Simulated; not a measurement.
# K3Br: from a trial structure to a relaxed crystal

Level of theory: DFT r2SCAN, scalar-relativistic, plane waves, PAW. Cutoff 500 eV, Γ-centred k mesh, Gaussian smearing, no spin polarisation in the final step.

K3Br was placed on the Na3As structure type (P6_3/mmc, No. 194), with Br in place of As, K in place of Na, at a guessed volume.

```xyz
8
Lattice="5.9769 0.0000 0.0000 -2.9885 5.1762 0.0000 0.0000 0.0000 10.4418" Properties=species:S:1:pos:R:3 pbc="T T T"
K     0.0000    0.0000    2.6105
K     0.0000    0.0000    7.8314
K     0.0000    3.4508    6.0907
K     2.9885    1.7254    0.8698
K     0.0000    3.4508    9.5720
K     2.9885    1.7254    4.3511
Br    0.0000    3.4508    2.6105
Br    2.9885    1.7254    7.8314
```

Cell and atoms relax at zero pressure; the relaxation can't lower the symmetry of the start. After a coarse first stage the cell is made exact in the group found at 0.06 Å.

The zero of energy is the elements' standard structures at the same level; no fitted shifts are applied.

Q: What does it relax into?

A: It keeps P6_3/mmc (No. 194). The result has the Na3As structure. Conventional cell: a = 6.586 Å, c = 11.759 Å. K on Wyckoff site b (2 atoms of the primitive cell) has 3 Br at 3.80 Å; K on Wyckoff site f (4 atoms of the primitive cell) is coordinated by 1 Br at 3.21 Å and 3 K at 3.84 Å; Br has 2 K at 3.21 Å and 3 K at 3.80 Å.

```
K Br
1.0
     6.58569    0.00000    0.00000
    -3.29284    5.70337    0.00000
     0.00000    0.00000   11.75865
K Br
6 2
Direct
  0.00000 0.00000 0.25000
  0.00000 0.00000 0.75000
  0.33333 0.66667 0.52299
  0.66667 0.33333 0.02299
  0.33333 0.66667 0.97701
  0.66667 0.33333 0.47701
  0.33333 0.66667 0.25000
  0.66667 0.33333 0.75000
```

Q: What are its volume, energy, density and gap?

A: The volume per atom is 55.21 Å³, the density is 1.48 g/cm³ and the energy over the elements is -0.72 eV/atom. The gap on the 6×6×4 mesh is 0 eV (a metal).

The final run used a 6×6×4 mesh on its 8-atom cell and 0.10 eV smearing. The k mesh leaves about 4 meV/atom of noise in metals. Symmetry constrained the relaxation, so the result can be a saddle point. The steps took roughly 8 core-minutes in all.